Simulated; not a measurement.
Level: PBE, collinear spin; 420 eV; 5×5×8 Γ-centred mesh; fermi-dirac occupations (width 0.1 eV); the program, fixed geometry.

Computed maps in the lattice plane spanned by a (left to right, 4.54 Å, 14 points from zero) and b (bottom to top, 4.54 Å, 14 points from zero), 90° apart, at height 0.000 along c. The fields are smooth PAW ones with compensation charges, not the true ones near nuclei.

Valence density. Digits on a logarithmic scale: 0 up to 0.03 e/Å³, each further digit a factor of 1.6, 9 from 1.3 e/Å³ up:
```
99953212355699
99643224688879
65432235899986
43322246999985
32222346999985
11234446899863
12456665666542
13689986444321
35899996432222
45899996422233
66899985322345
99788864223469
99965532123599
99964311134699
```

Question: The cell is VO$_{2}$. Which atoms lie within 0.2 Å of this plane, and where (fractions of a and b)?

Answer: V at (0.00, 0.00), O at (0.30, 0.30), O at (0.70, 0.70). The whole cell:
```
V O
1.0
     4.53572    0.00000    0.00000
     0.00000    4.53572    0.00000
     0.00000    0.00000    2.98156
V O
2 4
Direct
  0.00000 0.00000 0.00000
  0.50000 0.50000 0.50000
  0.30400 0.30400 0.00000
  0.69600 0.69600 0.00000
  0.80400 0.19600 0.50000
  0.19600 0.80400 0.50000
```

Magnetic state (reached from a saved solution, and it need not be the lowest): V1 up, V2 up.

Origin: a known structure type with other elements, at an estimated volume, so it need not be a known compound.

Cost: the run behind this (6 atoms in its input) took 50 s of wall time on one thread (processor not recorded). The program was a development build.
